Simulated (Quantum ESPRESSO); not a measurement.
# 2H-WSe2, 2 layers, AA' stacking, stepped through the field along the normal, part 2 of 4

Wanted: a table for 2H-WSe2, 2 layers, AA' stacking against the field along the normal, and what can be fitted to it.

Quantum ESPRESSO 7.5; plane-wave DFT, PBE, GBRV ultrasoft pseudopotentials.

So far. Step 2 (Relaxing cell and ions of the reference):  The last row is no step: it is a fresh SCF in the final cell with a new plane-wave basis, +2 meV from the row before.

### 3. SCF with pw.x, 0 V/Å

The self-consistent run of this member.

Level of this step: plane-wave DFT, PBE, GBRV ultrasoft pseudopotentials (Quantum ESPRESSO 7.5).

m0.scf.in

```
&control
  prefix = 'm0.scf'
  outdir = './out'
  pseudo_dir = './pseudo'
  calculation = 'scf'
  tprnfor = .true.
  tefield = .true.
  dipfield = .true.
/
&system
  ibrav = 0
  nat = 6
  ntyp = 2
  ecutwfc = 40
  ecutrho = 200
  occupations = 'smearing'
  smearing = 'fd'
  degauss = 0.002
  edir = 3
  emaxpos = 0.97
  eopreg = 0.04
  eamp = 0.0
  nbnd = 32
/
&electrons
  conv_thr = 1e-09
  mixing_beta = 0.4
  electron_maxstep = 120
  mixing_mode = 'plain'
/
ATOMIC_SPECIES
  Se  78.9710  se_pbe_v1.uspp.F.UPF
  W   183.8400  w_pbe_v1.2.uspp.F.UPF
CELL_PARAMETERS angstrom
  3.28474728900000 0.00000000000000 0.00000000000000
  -1.64237364400000 2.84467459700000 0.00000000000000
  0.00000000000000 0.00000000000000 27.68069586800000
ATOMIC_POSITIONS crystal
  Se  0.333333333300 0.666666666700 0.322526183100
  W   0.000000000000 0.000000000000 0.383426254700
  Se  0.333333333300 0.666666666700 0.444315438000
  Se  0.000000000000 0.000000000000 0.555684562000
  W   0.333333333300 0.666666666700 0.616573745300
  Se  0.000000000000 0.000000000000 0.677473816900
K_POINTS automatic
  12 12 1 0 0 0
```

On the command line:

```bash
OMP_NUM_THREADS=1 mpirun -n 4 pw.x -nk 4 -in m0.scf.in > m0.scf.out
```

The program printed:

```text
[banner, memory and clock lines left out]
Program PWSCF v.7.5 starts
[citation notice left out]

[...]
bravais-lattice index     =            0
     lattice parameter (alat)  =       6.2073  a.u.
     unit-cell volume          =    1745.4530 (a.u.)^3
     number of atoms/cell      =            6
     number of atomic types    =            2
     number of electrons       =        52.00
     number of Kohn-Sham states=           32
     kinetic-energy cutoff     =      40.0000  Ry
     charge density cutoff     =     200.0000  Ry
     scf convergence threshold =      1.0E-09
     mixing beta               =       0.4000
     number of iterations used =            8  plain     mixing
     Exchange-correlation= SLA  PW   PBE  PBE
                           (   1   4   3   4   0   0   0)

[...]
PseudoPot. # 1 for Se read from file:
     ./pseudo/se_pbe_v1.uspp.F.UPF
     Pseudo is Ultrasoft + core correction, Zval =  6.0
     Generated by new atomic code, or converted to UPF format
     Using radial grid of  877 points,  6 beta functions with:
                l(1) =   0
                l(2) =   0
                l(3) =   1
                l(4) =   1
                l(5) =   2
                l(6) =   2
     Q(r) pseudized with  8 coefficients,  rinner =    1.300   1.300   1.300
                                                       1.300   1.300

     PseudoPot. # 2 for W  read from file:
     ./pseudo/w_pbe_v1.2.uspp.F.UPF
     Pseudo is Ultrasoft + core correction, Zval = 14.0
     Generated by new atomic code, or converted to UPF format
     Using radial grid of  923 points,  8 beta functions with:
                l(1) =   0
                l(2) =   0
                l(3) =   0
                l(4) =   1
                l(5) =   1
                l(6) =   2
                l(7) =   2
                l(8) =   3
     Q(r) pseudized with  6 coefficients,  rinner =    1.350   1.350   1.350
                                                       1.350   1.350   1.350
                                                       1.350

     atomic species   valence    mass     pseudopotential
     Se                6.00    78.97100     Se( 1.00)
     W                14.00   183.84000     W ( 1.00)

     No symmetry found

[...]
number of k points=    74  Fermi-Dirac smearing, width (Ry)=  0.0020
[...]
Dense  grid:    82987 G-vectors     FFT dimensions: (  27,  27, 240)

     Smooth grid:    59767 G-vectors     FFT dimensions: (  25,  25, 216)

     Initial potential from superposition of free atoms

     starting charge      51.7990, renormalised to      52.0000

     negative rho (up, down):  1.346E-01 0.000E+00

     Adding external electric field

     Computed dipole along edir(3) :
        Dipole                0.0000 Ry au,          0.0000 Debye
        Dipole field          0.0000 Ry au,

        Potential amp.       -0.0000 Ry
        Total length         50.2166 bohr

     Starting wfcs are   42 randomized atomic wfcs

     per-process dynamical memory:   136.5 Mb

     Self-consistent Calculation

     iteration #  1     ecut=    40.00 Ry     beta= 0.40
     Davidson diagonalization with overlap
     ethr =  1.00E-02,  avg # of iterations =  2.0

     Threshold (ethr) on eigenvalues was too large:
     Diagonalizing with lowered threshold

     Davidson diagonalization with overlap
     ethr =  2.48E-04,  avg # of iterations =  2.2

     negative rho (up, down):  1.366E-01 0.000E+00

     Adding external electric field

     Computed dipole along edir(3) :
        Dipole                0.0001 Ry au,          0.0003 Debye
        Dipole field          0.0000 Ry au,

        Potential amp.       -0.0001 Ry
        Total length         50.2166 bohr

     total energy              =    -492.90622001 Ry
     estimated scf accuracy    <       0.15307214 Ry

     iteration #  2     ecut=    40.00 Ry     beta= 0.40
[...]
negative rho (up, down):  1.378E-01 0.000E+00

[...]
Dipole               -0.0002 Ry au,         -0.0006 Debye
[...]
total energy              =    -492.91340267 Ry
     estimated scf accuracy    <       0.04350279 Ry

     iteration #  3     ecut=    40.00 Ry     beta= 0.40
[...]
negative rho (up, down):  1.392E-01 0.000E+00

[...]
Dipole                0.0004 Ry au,          0.0009 Debye
[...]
total energy              =    -492.91765727 Ry
     estimated scf accuracy    <       0.04317333 Ry

     iteration #  4     ecut=    40.00 Ry     beta= 0.40
[...]
negative rho (up, down):  1.396E-01 0.000E+00

[...]
Dipole               -0.0002 Ry au,         -0.0005 Debye
[...]
total energy              =    -492.92164367 Ry
     estimated scf accuracy    <       0.01514063 Ry

     iteration #  5     ecut=    40.00 Ry     beta= 0.40
[...]
negative rho (up, down):  1.406E-01 0.000E+00

[...]
Dipole                0.0004 Ry au,          0.0010 Debye
[...]
total energy              =    -492.92345419 Ry
     estimated scf accuracy    <       0.00228672 Ry

     iteration #  6     ecut=    40.00 Ry     beta= 0.40
[...]
negative rho (up, down):  1.407E-01 0.000E+00

[...]
Dipole               -0.0019 Ry au,         -0.0049 Debye
[...]
total energy              =    -492.92361700 Ry
     estimated scf accuracy    <       0.00013307 Ry

[...]
iteration # 11     ecut=    40.00 Ry     beta= 0.40
[...]
negative rho (up, down):  1.407E-01 0.000E+00

[...]
Dipole                0.0000 Ry au,          0.0001 Debye
[...]
total energy              =    -492.92370158 Ry
     estimated scf accuracy    <       0.00000015 Ry

     iteration # 12     ecut=    40.00 Ry     beta= 0.40
[...]
negative rho (up, down):  1.407E-01 0.000E+00

[...]
Dipole                0.0000 Ry au,          0.0000 Debye
[...]
total energy              =    -492.92370161 Ry
     estimated scf accuracy    <       0.00000002 Ry

     iteration # 13     ecut=    40.00 Ry     beta= 0.40
[...]
negative rho (up, down):  1.407E-01 0.000E+00

[...]
Dipole                0.0000 Ry au,          0.0000 Debye
[...]
total energy              =    -492.92370162 Ry
     estimated scf accuracy    <          3.8E-09 Ry

     iteration # 14     ecut=    40.00 Ry     beta= 0.40
[...]
negative rho (up, down):  1.407E-01 0.000E+00

[...]
Dipole               -0.0000 Ry au,         -0.0000 Debye
[...]
End of self-consistent calculation

          k = 0.0000 0.0000 0.0000 (  7485 PWs)   bands (ev):

   -71.6610 -71.6610 -35.9026 -35.9026 -35.7669 -35.7669 -35.7666 -35.7666
   -12.5211 -12.3736 -11.3159 -11.0887  -4.2047  -3.6048  -0.4671   0.0889
     0.0889   0.0989   0.0989   0.7336   1.2085   1.2085   1.2396   1.2396
     1.7979   2.5006   5.3433   5.3433   5.3882   5.3882   5.4845   5.4845

          k = 0.0000 0.0962 0.0000 (  7495 PWs)   bands (ev):

   -71.6603 -71.6603 -35.9000 -35.8999 -35.7826 -35.7825 -35.7705 -35.7705
   -12.4159 -12.2687 -11.2586 -11.0372  -4.0704  -3.4706  -0.5938  -0.2341
    -0.2170   0.1891   0.2032   0.3690   1.0269   1.0616   1.1804   1.3319
     1.8012   2.3815   5.0817   5.1252   5.1441   5.2082   5.3073   5.4466

[...]
the Fermi energy is     3.2111 ev

!    total energy              =    -492.92370162 Ry
     estimated scf accuracy    <          2.8E-10 Ry
     smearing contrib. (-TS)   =      -0.00000000 Ry
     internal energy E=F+TS    =    -492.92370162 Ry

     The total energy is F=E-TS. E is the sum of the following terms:
     one-electron contribution =   -2998.10399348 Ry
     hartree contribution      =    1504.44968633 Ry
     xc contribution           =    -201.48703717 Ry
     ewald contribution        =    1202.21764269 Ry
     electric field correction =       0.00000000 Ry

     convergence has been achieved in  14 iterations

     negative rho (up, down):  1.407E-01 0.000E+00

     Forces acting on atoms (cartesian axes, Ry/au):

     atom    1 type  1   force =    -0.00000000   -0.00000004   -0.00494051
     atom    2 type  2   force =     0.00000006    0.00000004   -0.00250538
     atom    3 type  1   force =    -0.00000000    0.00000002   -0.00000789
     atom    4 type  1   force =     0.00000001    0.00000001    0.00000684
     atom    5 type  2   force =    -0.00000007   -0.00000003    0.00250658
     atom    6 type  1   force =     0.00000000    0.00000000    0.00494036

     Total force =     0.007834     Total SCF correction =     0.000059

[...]
```

Elapsed: 2.4 min, on 4 MPI ranks of Arm Neoverse V1, shared host; peak memory 0.72 GiB; 9.4 min of CPU time.

Numbers from this step:

- free energy: -6706.5686 eV
- Fermi energy: 3.211 eV
- dipole along the normal: 0 e·Å
- valence top, on the run's zero: 2.501 eV
- conduction bottom, on the run's zero: 3.820 eV
- gap by band count: 1.319 eV

### 4. Potential by pp.x, 0 V/Å

plot_num = 11 writes the bare and Hartree potential, from which vacuum levels or, in a crystal, the mean potential are read.

m0.pot.in

```
&inputpp
  prefix = 'm0.scf'
  outdir = './out'
  filplot = 'm0.pot.dat'
  plot_num = 11
/
```

On the command line:

```bash
OMP_NUM_THREADS=1 mpirun -n 4 pp.x -in m0.pot.in > m0.pot.out
```

The program printed:

```text
[banner, memory and clock lines left out]
Program POST-PROC v.7.5 starts

          URL

     ./out/m0.scf.save/

     IMPORTANT: XC functional enforced from input :
     Exchange-correlation= PBE
                           (   1   4   3   4   0   0   0)
     Any further DFT definition will be discarded
     Please, verify this is what you really want

     negative rho (up, down):  1.407E-01 0.000E+00

     Adding external electric field

     Computed dipole along edir(3) :
        Dipole               -0.0000 Ry au,         -0.0000 Debye
        Dipole field         -0.0000 Ry au,

        Potential amp.        0.0000 Ry
        Total length         50.2166 bohr

     Calling punch_plot, plot_num =  11

     Adding external electric field

     Computed dipole along edir(3) :
        Dipole               -0.0000 Ry au,         -0.0000 Debye
        Dipole field         -0.0000 Ry au,

        Potential amp.        0.0000 Ry
        Total length         50.2166 bohr

     Writing data to file  m0.pot.dat
     Message from routine chdens:
     namelist plot not found or invalid, exiting
```

The job ended after 1.2 s (4 MPI ranks; peak memory 0.16 GiB).

Read from the output:

```
slope of the potential above                                          : 5.98e-5 eV/Å
upper vacuum line continued to the top atoms, over the valence top    : 4.953 eV
slope of the potential below                                          : -5.38e-5 eV/Å
lower vacuum line continued to the bottom atoms, over the valence top : 4.953 eV
vacuum level at the upper face over the valence top of the mesh       : 4.953 eV
vacuum level at the lower face over the valence top of the mesh       : 4.953 eV
```

The potential energy, planar mean oscillates, so the rows of the table below give means over windows of 1 Å about each position, cut where the curve ends. Its maxima inside the range that stand out by 2 % of the span (Å: eV): 9.7: -5.52, 11.5: -5.53, 13.8: 3.91, 16.1: -5.53, 18.0: -5.52. Its minima: 9.0: -16.5, 10.6: -11.4, 12.3: -16.5, 15.3: -16.5, 17.1: -11.4, 18.7: -16.5.

Electrostatic potential energy of an electron, with the sawtooth; zero at the highest filled level of the SCF mesh. Table of potential energy, planar mean by z; means over each step:

z (Å), potential energy, planar mean (eV) and a bar from the least value:
```
        0        5.0 ##############################
        1        5.0 ##############################
        2        5.0 ##############################
        3        5.0 ##############################
        4        5.0 ##############################
        5        5.0 ##############################
        6        4.9 ##############################
        7        4.7 ##############################
        8        0.2 ######################
        9      -13.2 
       10       -7.9 #########
       11       -9.0 #######
       12      -12.0 ##
       13       -3.4 ################
       14        3.2 ###########################
       15       -9.2 #######
       16       -9.0 #######
       17      -10.3 #####
       18       -8.1 ########
       19      -11.3 ###
       20        3.1 ###########################
       21        4.9 ##############################
       22        4.9 ##############################
       23        5.0 ##############################
       24        5.0 ##############################
       25        5.0 ##############################
       26        5.0 ##############################
       27        5.0 ##############################
```

(Continued in part 3 of 4.)

[Logs are printed without paths, hosts, clocks, repeated set-up lines and the standing remarks that a program may print on its own settings, such as how far it seeks lower states.]

[Hosts, paths, dates, database ids (printed as entryN), source tags and the programs' standing remarks are cut or masked in the printed files.]

[Maps of the electrostatic potential energy from the unnamed code leave out the sawtooth potential of an applied field or a dipole correction, so their vacuum need not be flat; planar profiles and work functions include it.]
